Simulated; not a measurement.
An input:

```yaml
crystal:
  lattice:
    - [2.8157945656, 0.0, 0.0]
    - [-1.4078972828, 2.4385496257, 0.0]
    - [0.0, 0.0, 10.3753742206]
  atoms:
    - { symbol: Nb, position: [0.0, 1.0, 1.0], spin: 1.0 }
    - { symbol: Nb, position: [0.0, 1.0, 0.5], spin: 1.0 }
    - { symbol: Nb, position: [0.3333333333, 0.6666666667, 0.25], spin: 1.0 }
    - { symbol: Nb, position: [0.6666666667, 0.3333333333, 0.75], spin: 1.0 }
hamiltonian:
  xc: r2scan
  pseudopotentials:
    kind: paw
    paw:
      Nb: "pseudopotentials/Nb.paw"
basis:
  ecutwfc: 500
  fft_grid_basis: typed
kpoints:
  mp_grid: { grid: [17, 17, 4], shift: [0, 0, 0] }
magnetization:
  spin_polarized: true
scf:
  occupations: { method: fermi_dirac, width: 0.05 }
output:
  stress: true
  write_density: true
  write_potential: true
  elf: true
  volumetric_format: npy
```

Output

```
Engine: dft, x86_64-unknown-linux-gnu
Pseudopotentials: kind: paw
Pseudopotential: Nb, paw, valence charge 13, recommended cutoff 500 eV (meta_gga) 
Functional definition: r2SCAN
  parameter k0 = 0.174
  parameter k1 = 0.065
  parameter a1 = 4.9479
  exchange = r2scan_x(k0 = k0, k1 = k1, a1 = a1)
  correlation = r2scan_c
Crystal: 4 atoms, lattice volume = 71.242 Å³
Basis set: ecut = 500 eV, 1801 PW (Γ), exchange–correlation on 96×96×320 points (64 copies of the dense FFT grid, shifted against one another)
Bands: 34, of which v1, the nominal top of the filled ones, is band 26 counted from 1 (25 counted from 0)
Symmetry: 24 space group operations
Space group: P63/mmc (ITA 194), of the structure as read, at distance tolerance 4.1e-5 Å
Magnetic group: BNS 194.263 (UNI 1493), of the structure as read, at distance tolerance 4.1e-5 Å
k-points: 99 of 1156
Non-local potential: Nb, projectors of the file, l = 0: 3, l = 1: 2, l = 2: 2, l = 3: 1
PAW form: soft (Blöchl's): semilocal exchange-correlation on the pseudo side does not see the compensation charge
PAW frozen core: Nb, regenerated for the run's functional (the file was generated under x = pbe(κ = 0.804, μ = 0.2195149727645171), c = pbe(β = 0.06672455060314922))
PAW one-centre angular grid: Nb, 590 points (default); XC on 160 Gauss nodes
Initial density: superposition of atomic densities (chi_scale 0.1, normalization cell)
Starting moments: Σ|m| = 4 μB on 4 of 4 sites
Initial wavefunctions: pseudopotential atomic-orbital guess
Functional: x = r2scan, c = r2scan; τ floored in thin density (d = 2e-4 eV/Å³)
SCF iter   1: F=—  HF=-18253.901883 eV  |F-HF|=—  |Δ(HF+E_count)|=         —  Δρ=4.91e-2 (↑4.91e-2 ↓2.86e-2)  dr2=4.32e0  dr2_τ=3.56e-2  dr2_m=1.65e-1  M=2.372 μB ∫|m|=2.372 μB  β_m=0.74  ethr=3.10e-3  ⟨swp⟩=5.3  Hψ=25399  notcnv=0
Mixer restart at iter 1: flushing history
spin=Collinear: Kerker preconditioning applied to the charge; magnetization (m = ρ↑ − ρ↓) channel mixes plain (no charge-response kernel on spin).
SCF iter   2: F=—  HF=-18253.264115 eV  |F-HF|=—  |Δ(HF+E_count)|=   6.38e-1  Δρ=3.29e-2 (↑3.29e-2 ↓2.45e-2)  dr2=2.40e0  dr2_τ=1.50e-2  dr2_m=3.85e-2  M=1.917 μB ∫|m|=1.917 μB  β_m=0.30  ethr=3.10e-3  ⟨swp⟩=2.8  Hψ=12635  notcnv=0  defer=221  κ⁻¹=1.0e0(r=1)
SCF iter   3: F=—  HF=-18253.021876 eV  |F-HF|=—  |Δ(HF+E_count)|=   2.42e-1  Δρ=1.46e-2 (↑7.91e-3 ↓1.46e-2)  dr2=1.86e-1  dr2_τ=3.10e-3  dr2_m=3.00e-2  M=0.906 μB ∫|m|=0.907 μB  β_m=0.30  ethr=3.10e-3  ⟨swp⟩=2.0  Hψ=12303  notcnv=0  defer=221  κ⁻¹=3.5e-2(r=2)
...
this state was not tested for a lower state beside it, because the mixer in use, unlike msr1, does not test its closes by its own steps (another_mixer; see scf.mixing.algorithm and scf.lower_state_search)
SCF converged after 18 iterations
Magnetization: 0.0000 μB (26.0000 up, 26.0000 down)
Absolute magnetization: 0.0000 μB (∫|ρ↑−ρ↓|, with the PAW one-centre terms)
Spin contamination: 0.0000 ħ² per cell (⟨S²⟩ above its minimum at these occupations)
Per-site moments (μB) at R_I (Å): [(6.318717022087903e-6, 1.1615152583224395), (6.31871702205889e-6, 1.1615152583224395), (3.163527706768894e-6, 1.1615152583224395), (3.1635277067112034e-6, 1.1615152583224395)]
Free energy (F): -18253.278727 eV
Harris-Foulkes:  -18253.278727 eV  (|F-HF|=2.91e-11)
Internal energy: -18253.237947 eV  (E = F + TS)
E sigma→0 (E₀):  -18253.258337 eV
Entropy (-TS):   -0.040780 eV (-10.195 meV/atom)
Fermi energy:    18.344305 eV
--- Per-component energies (eV) ---
  E_band       = -299.665974
  E_kinetic    = 1582.146360
  E_local      = -2765.872583  (includes V_loc(G=0)·N_el)
  E_nonlocal   = 479.305230
  E_hartree    = 864.200310
  E_xc         = -680.208678
  E_vxc        = -949.419164  (∫ρ·V_xc dr)
  E_paw        = -12361.644652  (= ΣΔE_a)
  E_vpaw       = -434.071379  (= ΣTr[D̂ρ^β])
  E_aug_tail   = 0.000016  (compensation charges beyond the density's cutoff)
  E_vtau       = 59.844946  (kinetic-family band-sum trace: ∫τ·v_τ [+ j·A + Jᵃ·Aᵃ] dr)
  E_ewald      = -5370.394228
  E_core_change = -0.769723  (= ΣΔE_core)
  E_smearing   = -0.040780  (= −TS)
  E_closure    = 0.000000  (closes the sum)
  Σ components = -18253.278727   (vs F -18253.278727, Δ=0.00e0)
--- Stress (GPa, compression-positive) ---
        7.816644       0.000000       0.000000
        0.000000       7.816644       0.000000
        0.000000       0.000000       6.900281
  P = ⅓ Tr σ = 7.5112 GPa (75.112 kbar)
--- Band table (eV; the first three rows and the last of 198) ---
  k-point 0 ↑: bands = ["-38.1512", "-38.0813", "-38.0610", "-37.9898", "-14.0026", "-13.4656", "-13.4536", "-12.8804", "-12.6101", "-12.6101", "-12.5722", "-12.5722", "-12.5523", "-12.5523", "-12.5139", "-12.5139", "11.7285", "13.4107", "13.4282", "14.1171", "16.8761", "16.8842", "17.1717", "18.6758", "18.6758", "18.7318", "18.8008", "18.8008", "18.9808", "18.9808", "19.1241", "19.1241", "21.5602", "21.5602"]
  k-point 1 ↑: bands = ["-38.1452", "-38.1033", "-38.0388", "-37.9959", "-13.9624", "-13.6713", "-13.2425", "-12.9259", "-12.6066", "-12.6066", "-12.5828", "-12.5828", "-12.5417", "-12.5417", "-12.5175", "-12.5175", "11.8653", "12.8188", "13.8620", "14.1120", "16.8561", "17.1167", "17.2099", "18.4614", "18.6984", "18.6984", "18.7931", "18.7931", "18.9864", "18.9864", "19.0941", "19.0941", "21.6316", "21.6316"]
  k-point 2 ↑: bands = ["-38.1283", "-38.1283", "-38.0133", "-38.0133", "-13.8469", "-13.8469", "-13.0542", "-13.0542", "-12.5968", "-12.5968", "-12.5968", "-12.5968", "-12.5274", "-12.5274", "-12.5274", "-12.5274", "12.2533", "12.2533", "14.0616", "14.0616", "16.9822", "16.9822", "17.8315", "17.8315", "18.7515", "18.7515", "18.7515", "18.7515", "19.0297", "19.0297", "19.0297", "19.0297", "21.8173", "21.8173"]
  k-point 98 ↓: bands = ["-37.7723", "-37.7723", "-37.7508", "-37.7508", "-13.8752", "-13.8752", "-13.7884", "-13.7884", "-13.6551", "-13.6551", "-13.5564", "-13.5564", "-13.1115", "-13.1115", "-13.0610", "-13.0610", "15.4994", "15.4994", "16.2796", "16.2796", "16.6423", "16.6423", "16.7613", "16.7613", "17.8297", "17.8297", "17.8855", "17.8855", "19.5008", "19.5008", "20.4333", "20.4333", "22.4442", "22.4442"]
```

Time and hardware: a run of the r2SCAN equation of state behind this (4 atoms in its input) took 50 s of wall time on 2 threads of Arm Neoverse V1, with a peak memory of 0.74 GiB. Launch command: `dft run input.yaml --threads 2 --pin off --max-ram 6144MiB --backend cpu --events-out ev --progress --plain --runs-dir out`. The host was shared, and the program was a development build.
